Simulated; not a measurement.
Method: DFT PBE, scalar-relativistic, plane waves, PAW. All cells share a 420 eV cutoff and Γ-centred k meshes spaced about 0.3 Å⁻¹ or finer (0.25 for metals, 2π included). No spin polarisation.

These are static total energies at zero pressure.

Two relaxed structures of GaAs₃:

A.

Space group P3m1 (No. 156). a = 3.966 Å, b = 3.966 Å, c = 6.789 Å, α = 90.00°, β = 90.00°, γ = 120.00°
| atom | site | symmetry | x | y | z |
| --- | --- | --- | --- | --- | --- |
| Ga | 1b | 3m. | 0.3333 | 0.6667 | 0.1510 |
| As | 1b | 3m. | 0.3333 | 0.6667 | 0.5247 |
| As | 1a | 3m. | 0.0000 | 0.0000 | 0.0180 |
| As | 1c | 3m. | 0.6667 | 0.3333 | 0.7013 |

B.

Space group R3m:H (No. 160). a = 3.933 Å, b = 3.933 Å, c = 21.269 Å, α = 90.00°, β = 90.00°, γ = 120.00°
| atom | site | symmetry | x | y | z |
| --- | --- | --- | --- | --- | --- |
| Ga | 3a | 3m | 0.3333 | 0.6667 | 0.0517 |
| As | 3a | 3m | 0.3333 | 0.6667 | 0.1728 |
| As | 3a | 3m | 0.0000 | 0.0000 | 0.0081 |
| As | 3a | 3m | 0.0000 | 0.0000 | 0.2307 |

Question: Which is lower in energy, and by how much?

Answer: A is lower, by 19 meV/atom. A has space group P3m1 (No. 156), 23.1 Å³/atom and a gap of 0.13 eV on its mesh; B has space group R3m (No. 160), 23.7 Å³/atom and a gap of 0.30 eV. A and B both hold As–As nets. In A, Ga has 4 As at 2.46–2.54 Å; around As on its first site lie 1 Ga at 2.54 Å and 3 As at 2.58 Å; around As on its second site lie 3 Ga at 2.46 Å; 1 more site not described. In B, Ga is surrounded by 4 As at 2.45–2.58 Å; As on its first site is surrounded by 1 Ga at 2.58 Å and 3 As at 2.58 Å; As on its second site has 3 Ga at 2.45 Å; 1 more site not described. Both come from trial cells of a structure search, whose lowest cell (P3m1, 22.9 Å³/atom) lies 26 meV/atom below the lower of the two.

Weakly bound directions are ill-defined at this level, which has no dispersion term (P3m1, R3m), and this can change margins and order among such cells. Kohn–Sham gaps at this level usually fall short of measured ones. Small gaps are read on the mesh alone, and bands can cross between its points. Cells relaxed within their symmetry can be saddle points. Some types were kept out of the candidates beforehand, so the set may lack a known form.

Both cells are built from the same kind of polar slab: a GaAs bilayer joined through an axial Ga–As bond to a buckled arsenic sheet, with As lone pairs on both faces. Counting two-centre bonds and these lone pairs uses up all the valence electrons, which fits the gap found in each cell despite the excess of arsenic.

The slabs differ in conformation as well as stacking. Around the axial bond, the other bonds of Ga and As are staggered in A, as in zinc blende, and eclipsed in B, as along the wurtzite axis. Eclipsing probably helps stretch this bond from 2.54 to 2.58 Å and may account for part of B's higher energy, but the contact between slabs also changes, and the missing dispersion affects that term directly. The closer lone-pair contact in A probably broadens the band edges and narrows its gap, much as interlayer coupling does in grey arsenic.

Neither cell is the ground state of the search, and stability against separation into GaAs and arsenic remains untested.

Cost: 3 of the runs behind this (PBE cell relaxation; inputs of 4 to 8 atoms) took 2.6 to 9.6 min of wall time each, on one thread of Arm Neoverse V2. Launch command: `dft run input.yaml --threads 1 --pin off --max-ram 2560MiB --backend cpu --events-out ev --progress --plain --runs-dir out`. The hosts were shared, and the program was a development build.
